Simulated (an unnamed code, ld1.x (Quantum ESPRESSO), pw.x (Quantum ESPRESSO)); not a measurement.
# Equation-of-state test of one TM potential (aluminium (Al))

```
Element                 : Al
Generator               : ld1.x (Quantum ESPRESSO) 7.5
Type                    : norm-conserving Troullier–Martins (Kleinman–Bylander form)
Functional              : LDA (PW92)
Relativity              : scalar-relativistic
Frozen core             : [Ne]
Valence charge          : 3
Reference configuration : 3s2 3p1
Partial waves           : 3s (bound): rc 1.95 bohr; 3p (bound): rc 2.55 bohr; 3d channel at -0.1 Ry: rc 2.15 bohr
Local potential         : all-electron potential smoothed inside 1.50 bohr (lloc = -2)
Core correction         : a·sin(br)/r model core inside 1.70 bohr
```

Atomic tests: cutoffs needed: 10 Ry and 30 Ry (the cutoffs (Ry, on a coarse ladder) from which the occupation-weighted sum of valence levels, in a spherical-Bessel basis at the reference potential, stays within 10 and 1 mRy of its value at 400 Ry); ghost test: no extra level below or beside the all-electron valence levels (s, p, d, f tested) (spherical-Bessel basis up to 400 Ry, 20 bohr box); largest excitation error: +36 meV (all-electron minus pseudo) for 3s1 3p0, out of 7 test configurations.

Crystal test: bcc Al in pw.x 7.5, no spin, 14³ k-points, Fermi–Dirac smearing 0.01 Ry, cutoffs 50/200 Ry. The reference is all-electron LAPW (unnamed code) with the same functional, mesh and smearing; V0 and B0 come from Birch–Murnaghan fits to the pressures at five volumes. Errors are pseudo minus all-electron; Δ is the rms difference of the E(V) curves that follow from these fits, minima aligned, over ±6 % about the mean V0. Mesh and smearing are coarse, so the numbers serve the comparison and aren't converged zero-temperature values; the lattice is a test structure that the element need not adopt.

| V (Å³/atom) | P all-electron (GPa) | P pseudo (GPa) |
| --- | --- | --- |
| 15.411 | 4.35 | 3.35 |
| 15.816 | 2.08 | 1.18 |
| 16.222 | 0.10 | -0.72 |
| 16.628 | -1.63 | -2.38 |
| 17.033 | -3.14 | -3.83 |

All-electron: a0 = 3.191 Å (V0 = 16.24 Å³/atom), B0 = 73.6 GPa.

Pseudopotential: mean pressure error (GPa): -0.83; a0 (Å): 3.179; a0 error (%): -0.38; B0 error (%): +0.6; Δ (meV/atom): 3.0.

**Question.** At the middle volume, how do free energy and pressure move when the wave cutoff is lowered (ecutrho kept at four times it)?

**Answer.**

| cutoff (Ry) | shift of F (meV/atom) | shift of P (GPa) |
| --- | --- | --- |
| 22 | +20.2 | -0.46 |
| 30 | +3.2 | -0.18 |
| 40 | +0.4 | +0.02 |

The run at the middle volume (104 k-points, 6 iterations) took about 4.8 s on one core of a shared host (Intel(R) Xeon(R) Platinum 8375C CPU @ 2.90GHz, 96 threads, 744 GiB, load 50).
